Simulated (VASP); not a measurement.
Input of a VASP 6.6.1 run:

Contents of INCAR:

```
SYSTEM = Y
  PREC = Accurate
  ENCUT = 520
  EDIFF = 1E-6
  ISMEAR = 1
  SIGMA = 0.1
  LREAL = .False.
  LASPH = .True.
  NELM = 120
  ALGO = Normal
  ISIF = 3
  LWAVE = .False.
  LCHARG = .False.
  GGA = PS
  IBRION = 2
  NSW = 90
  EDIFFG = -0.01
  LATTICE_CONSTRAINTS = .FALSE. .FALSE. .TRUE.
  KPAR = 2
```

File KPOINTS:

```
regular mesh
0
Gamma
  15 15 4
  0 0 0
```

The input POSCAR:

```
Y
1.0
    3.5869355400      0.0000000000      0.0000000000
   -1.7934677700      3.1063773500      0.0000000000
    0.0000000000      0.0000000000     22.3984197000
Y
8
Direct
    0.0000000000      0.0000000000      0.0000000000
    0.3333330000      0.6666670000      0.1250000000
    0.0000000000      0.0000000000      0.2500000000
    0.3333330000      0.6666670000      0.3750000000
    0.6666670000      0.3333330000      0.5000000000
    0.3333330000      0.6666670000      0.6250000000
    0.6666670000      0.3333330000      0.7500000000
    0.3333330000      0.6666670000      0.8750000000
```

Potentials or basis: VASP PAW PBE potentials, release 64 (Y_sv).

Command:

```console
$ cat potpaw_PBE.64/Y_sv/POTCAR > POTCAR
$ mpirun -np 2 vasp_std > vasp.out
```

(1) Estimate the relaxed volume.

(2) Predict the relaxed cell.

## Answers

(1) 31.26 Å³/atom.

(2) a = 3.587 Å, b = 3.587 Å, c = 22.447 Å, α = 90.00°, β = 90.00°, γ = 120.00°.

Caveat: the PAW data sets were made with another functional, which shifts forces and pressure a little.

Timing: the PBEsol cell relaxation behind this (8 atoms in its input) took 40 min (wall time) on 2 MPI ranks of AMD EPYC 9R14 (Zen 4). The host was shared with other jobs.
